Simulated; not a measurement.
**CuO: relaxation of cell and atoms with PBE**

Crystal: CuO.

```
CELL_PARAMETERS angstrom
3.28802 0.00000 0.00000
-1.64401 2.84751 0.00000
0.00000 0.00000 5.38502
ATOMIC_POSITIONS crystal
Cu 0.66667 0.33333 0.00000
Cu 0.33333 0.66667 0.50000
O 0.66667 0.33333 0.62520
O 0.33333 0.66667 0.12520
```

Measurements of this composition are mostly on another form, of space group No. 15.

```json
{
  "Program": "unnamed code",
  "Task": "relaxation of cell and atoms",
  "Functional": "PBE",
  "Potentials or basis": "built-in PAW",
  "Cutoff": "420 eV (not typed: the program's choice for these potentials)",
  "k mesh": "9 × 9 × 5",
  "Occupations": "fermi-dirac, width 0.05 eV",
  "Spin": "no spin polarisation",
  "Target pressure": "5 GPa",
  "Target pressure (GPa)": "5"
}
```

| Quantity | Value |
| --- | --- |
| Relaxed volume | 11.14 Å³/atom |
| Relaxed cell | a = 3.092 Å, b = 3.092 Å, c = 5.379 Å, α = 90.00°, β = 90.00°, γ = 120.00° |
| Space group after relaxing (to 0.05 Å) | P6_3mc (No. 186) |
| Energy change on relaxing (the enthalpy is what falls) | -29.5 meV/atom |
| Ionic steps | 11 |
| Pressure after relaxing | 5.0 GPa |
| Band gap on the k mesh | none (metal or under the smearing width) |

Step by step:
```tsv
step	energy change (eV)	largest force (eV/Å)	volume (Å³)
1	0.0000	0.0742	50.42
2	-0.1270	0.1086	47.46
3	-0.1110	0.1880	44.39
4	-0.1220	0.1628	44.50
5	-0.1318	0.0927	44.66
6	-0.1348	0.0013	44.69
7	-0.1349	0.0016	44.69
8	-0.1224	0.0013	44.69
9	-0.1176	0.0022	44.51
10	-0.1186	0.0002	44.55
11	-0.1180	0.0003	44.55
```

Final structure:
```yaml
crystal:
  lattice:
    - [3.09235, 0.00000, 0.00000]
    - [-1.54618, 2.67806, 0.00000]
    - [0.00000, 0.00000, 5.37899]
  atoms:
    - { symbol: Cu, position: [0.66667, 0.33333, 0.98942] }
    - { symbol: Cu, position: [0.33333, 0.66667, 0.48942] }
    - { symbol: O, position: [0.66667, 0.33333, 0.63578] }
    - { symbol: O, position: [0.33333, 0.66667, 0.13578] }
```

Levels at points of the mesh, in eV from the Fermi level:
```
           k point  band 21  band 22  band 23  band 24  band 25  band 26  band 27  band 28  band 29  band 30
(0.00, 0.00, 0.00)    -1.99    -0.19    -0.19     0.59     0.78     0.78     1.19     6.31     7.71    13.75
```

Run time: 30 s on 2 threads of Arm Neoverse V2, with other jobs on the host, peak memory 0.32 GiB.

Caveat: the plane-wave basis is chosen anew once the cell has moved, so the energies of steps on either side of that aren't comparable; the pressure holds a Pulay correction of +0.6 GPa for the finite cutoff; the run has no spin polarisation; semilocal functionals often make such compounds metallic where correlation or magnetic order opens a gap, which also shifts bond lengths. With open d or f shells a metallic result of PBE can be an artefact of self-interaction; +U or a hybrid may open a gap.
